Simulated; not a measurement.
Input

```yaml
crystal:
  lattice:
    - [6.0840160976, 0.0, 0.0]
    - [-3.0420080488, 5.2689124976, 0.0]
    - [0.0, 0.0, 19.2872584296]
  atoms:
    - { symbol: Hg, position: [0.0, 1.0, 1.0] }
    - { symbol: Hg, position: [0.0, 0.0, 0.5] }
    - { symbol: Hg, position: [0.3333333333, 0.6666666667, 0.25] }
    - { symbol: Hg, position: [0.6666666667, 0.3333333333, 0.75] }
hamiltonian:
  xc: blyp
  pseudopotentials:
    kind: paw
    paw:
      Hg: "pseudopotentials/Hg.paw"
basis:
  ecutwfc: 420
  fft_grid_basis: typed
kpoints:
  mp_grid: { grid: [8, 8, 3], shift: [0, 0, 0] }
magnetization:
  spin_polarized: false
scf:
  occupations: { method: fermi_dirac, width: 0.1 }
```

Output

```
Engine: dft, x86_64-unknown-linux-gnu
Pseudopotentials: kind: paw
Pseudopotential: Hg, paw, valence charge 20, recommended cutoff 420 eV (normal) 
Functional definition: BLYP
  parameter beta = 0.0042
  parameter a = 0.04918
  parameter b = 0.132
  parameter c = 0.2533
  parameter d = 0.349
  exchange = b88_x(beta = beta)
  correlation = lyp_c(a = a, b = b, c = c, d = d)
Crystal: 4 atoms, lattice volume = 618.275 Å³
Basis set: ecut = 420 eV, 12035 PW (Γ), exchange–correlation on 90×90×270 points (8 copies of the dense FFT grid, shifted against one another)
Bands: 46, of which v1, the nominal top of the filled ones, is band 40 counted from 1 (39 counted from 0)
Symmetry: 24 space group operations
Space group: P63/mmc (ITA 194), of the structure as read, at distance tolerance 8.5e-5 Å
k-points: 20 of 192
Non-local potential: Hg, projectors of the file, l = 0: 3, l = 1: 2, l = 2: 2, l = 3: 1
PAW form: soft (Blöchl's): semilocal exchange-correlation on the pseudo side does not see the compensation charge
PAW frozen core: Hg, regenerated for the run's functional, and the local potential with it (the file was generated under x = pbe(κ = 0.804, μ = 0.2195149727645171), c = pbe(β = 0.06672455060314922))
PAW one-centre angular grid: Hg, 590 points (default); XC on 64 Gauss nodes
Initial density: superposition of atomic densities (neutral atoms: chi_scale 0, normalization atom), corrected by the library's trained network
Initial wavefunctions: pseudopotential atomic-orbital guess
Functional: x = b88, c = lyp
SCF iter   1: F=—  HF=-55364.711009 eV  |F-HF|=—  |Δ(HF+E_count)|=         —  Δρ=2.18e-3  dr2=4.16e-2  ethr=1.77e-3  ⟨swp⟩=6.9  Hψ=3309  notcnv=0  defer=1
SCF iter   2: F=—  HF=-55364.697372 eV  |F-HF|=—  |Δ(HF+E_count)|=   1.36e-2  Δρ=4.96e-4  dr2=1.68e-3  ethr=5.20e-5  ⟨swp⟩=2.0  Hψ=1565  notcnv=0
SCF iter   3: F=—  HF=-55364.696584 eV  |F-HF|=—  |Δ(HF+E_count)|=   7.88e-4  Δρ=2.13e-4  dr2=2.74e-4  ethr=2.09e-6  ⟨swp⟩=3.0  Hψ=1637  notcnv=0
SCF iter   4: F=—  HF=-55364.696475 eV  |F-HF|=—  |Δ(HF+E_count)|=   1.09e-4  Δρ=3.71e-5  dr2=6.91e-6  ethr=3.42e-7  ⟨swp⟩=2.0  Hψ=1397  notcnv=0
SCF iter   5: F=—  HF=-55364.696624 eV  |F-HF|=—  |Δ(HF+E_count)|=   1.50e-4  Δρ=6.82e-6  dr2=2.37e-7  ethr=8.64e-9  ⟨swp⟩=2.0  Hψ=1397  notcnv=0
SCF iter   6: F=-55364.696625 eV  HF=-55364.696625 eV  |F-HF|=3.92e-9  |Δ(HF+E_count)|=   7.81e-8  Δρ=4.89e-7  dr2=1.43e-9  ethr=1.25e-10  ⟨swp⟩=3.0  Hψ=2280  notcnv=0
SCF 1 converged in 6 iterations: F = -55364.696625 eV  dr2 = 1.43e-9
SCF converged after 6 iterations
Free energy (F): -55364.696625 eV
Harris-Foulkes:  -55364.696625 eV  (|F-HF|=3.92e-9)
Internal energy: -55364.696625 eV  (E = F + TS)
E sigma→0 (E₀):  -55364.696625 eV
Fermi energy:    -1.285561 eV
--- Per-component energies (eV) ---
  E_band       = -2745.252714
  E_kinetic    = 2420.076563
  E_local      = -19536.900717  (includes V_loc(G=0)·N_el)
  E_nonlocal   = 279.364738
  E_hartree    = 8446.057813
  E_xc         = -868.767325
  E_vxc        = -1028.514358  (∫ρ·V_xc dr)
  E_paw        = -39906.284309  (= ΣΔE_a)
  E_vpaw       = -1771.395402  (= ΣTr[D̂ρ^β])
  E_aug_tail   = 0.003566  (compensation charges beyond the density's cutoff)
  E_ewald      = -6198.847793
  E_core_change = 0.600837  (= ΣΔE_core)
  E_smearing   = -0.000000  (= −TS)
  E_closure    = -0.000000  (closes the sum)
  Σ components = -55364.696625   (vs F -55364.696625, Δ=0.00e0)
```

Command:

```sh
dft run input.yaml --threads 2 --pin off --max-ram 5120MiB --backend cpu --events-out ev --progress --plain --runs-dir out
```

On 2 threads of Intel(R) Xeon(R) 6975P-C (Granite Rapids) (shared host) this took about 4.7 s of wall time and 9.1 s of CPU time.
